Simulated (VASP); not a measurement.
Runs of VASP 6.6.1 on Fe3Cl. Symmetry: Fm-3m, No. 225, cubic system. The conventional cell has a = 6.854 Å, b = 6.854 Å, c = 6.854 Å, α = 90.00°, β = 90.00°, γ = 90.00°. Fe (site symmetry -43m) has 4 Cl at 2.97 Å and 4 Fe at 2.97 Å as nearest neighbours. Fe (site symmetry m-3m) is surrounded by 8 Fe at 2.97 Å. Cl (site symmetry m-3m) has 8 Fe at 2.97 Å as nearest neighbours. The cell was built by a generator and needn't be a form met in nature.

```tsv
task	level	spin	U	cell	cutoff (eV)	smearing	gap on the mesh (eV)	pressure (GPa)	moment (μB)	relaxed volume (Å³/atom)
band structure	SCAN+D3+U	collinear, antiferromagnetic start	Fe d U = 5 eV	as given	520	gaussian 0.1 eV	-	(c)	3.23	-
relaxation of cell and atoms	PBE	collinear, ferromagnetic start	-	relaxed	600	gaussian 0.05 eV	none	-0.1	8.13	13.35
single point	PBE	collinear, ferromagnetic start	-	as given	520	fermi-dirac 0.05 eV	none	-15.9	(b)	-
relaxation of cell and atoms	RPBE	collinear, ferromagnetic start	-	relaxed	600	gaussian 0.05 eV	none	0.1	8.16	(a)
```

Alike in all rows: potentials or basis VASP PAW PBE potentials, release 64 (Fe, Cl); k mesh 7 × 7 × 7.

Q: Estimate the missing entries.

A: (a) 13.91; (b) 8.88; (c) -7.7.

Caveats: semilocal functionals often make such compounds metallic where correlation or magnetic order opens a gap, which also shifts bond lengths (some runs); the PAW data sets were made with another functional, which shifts forces and pressure a little (some runs); the volume moved by over 15 % at a fixed basis, so the end points are rough (some runs); pairwise dispersion overbinds metals, which lowers pressure and volume (some runs); so large a pressure means that the cell lies far from this level's equilibrium, or that cutoff or potentials fall short (some runs).

A k mesh can miss the band edges.

A gap of «none» marks a metal or a gap under the smearing width.

Not every run made on this cell is shown here.

Wall-clock times with 4 atoms in the input: PBE single point, 54 s; RPBE cell relaxation, 3.5 min; PBE cell relaxation, 4.3 min; SCAN+D3+U band structure, 10 min. They ran on one MPI rank of Intel Xeon 6975P-C (Granite Rapids). Launch command: `mpirun -np 1 vasp_std > vasp.out`. Each time covers all that its run computed. The hosts were shared, so the times are rough.
